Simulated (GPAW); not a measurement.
Here is a GPAW 26.7.0 calculation.

run.py

```python
from ase.dft.bandgap import bandgap
from ase.io import read, write
from ase.units import GPa
from gpaw import GPAW, PW, setup_paths

setup_paths.insert(0, '.')

atoms = read('POSCAR')

calc = GPAW(mode=PW(800),
            xc='PBEsol',
            kpts={'size': (7, 7, 5), 'gamma': True},
            occupations={'name': 'fermi-dirac', 'width': 0.05},
            setups={'Cu': ':d,4.0'},
            nbands=33,
            convergence={'density': 1e-05, 'energy': 1e-05},
            maxiter=150,
            txt='gpaw.txt')
atoms.calc = calc
energy = atoms.get_potential_energy()
forces = atoms.get_forces()
stress = atoms.get_stress()
calc.write('gs.gpw')
write('result.traj', atoms)
print(f'Energy: {energy:.6f} eV')
print('Forces (eV/A):')
print(forces.round(4))
print('Stress (GPa):', (stress / GPa).round(3))
print('Fermi level:', round(calc.get_fermi_level(), 4), 'eV')
print(f'Gap: {bandgap(calc)[0]:.4f} eV, direct: {bandgap(calc, direct=True)[0]:.4f} eV')

path = atoms.cell.bandpath('GMKGALHA,LM,KH', npoints=100, eps=1e-4)
bs_calc = calc.fixed_density(kpts=path, symmetry='off', nbands=46,
                             convergence={'bands': 'CBM+6.0', 'eigenstates': 1e-6}, txt='bands.txt')
bs = bs_calc.band_structure()
bs.write('bs.json')
print(f'Gap on the path: {bandgap(bs_calc)[0]:.4f} eV')
```

Contents of POSCAR:

```
CuO
1.0
    3.1795331014      0.0000000000      0.0000000000
   -1.5897665507      2.7535564380      0.0000000000
    0.0000000000      0.0000000000      4.4314907300
Cu O
2 2
Direct
    0.0000000000      0.0000000000      0.0000000000
    0.0000000000      0.0000000000      0.5000000000
    0.3333333333      0.6666666667      0.2500000000
    0.6666666667      0.3333333333      0.7500000000
```

Potentials or basis: PAW data sets generated in the run's folder for this functional, pw.

Command:

```bash
$ gpaw-setup -f PBEsol Cu O
$ OMP_NUM_THREADS=1 python run.py
```

(1) Estimate the pressure.

(2) What does it give for the band gap along the path?

Results:

(1) -2.8 GPa.

(2) none (metal or under the smearing width).

Caveat: with this Cu data set, volumes or pressures lay over 1.5 % or 2 GPa off other programs in two to four cells of ten; the run has no spin polarisation; U without spin polarisation on a metal has little footing.

The PBEsol+U band structure behind this (4 atoms in its input) took 2.4 min on one thread of Arm Neoverse V1. The host was shared with other jobs.
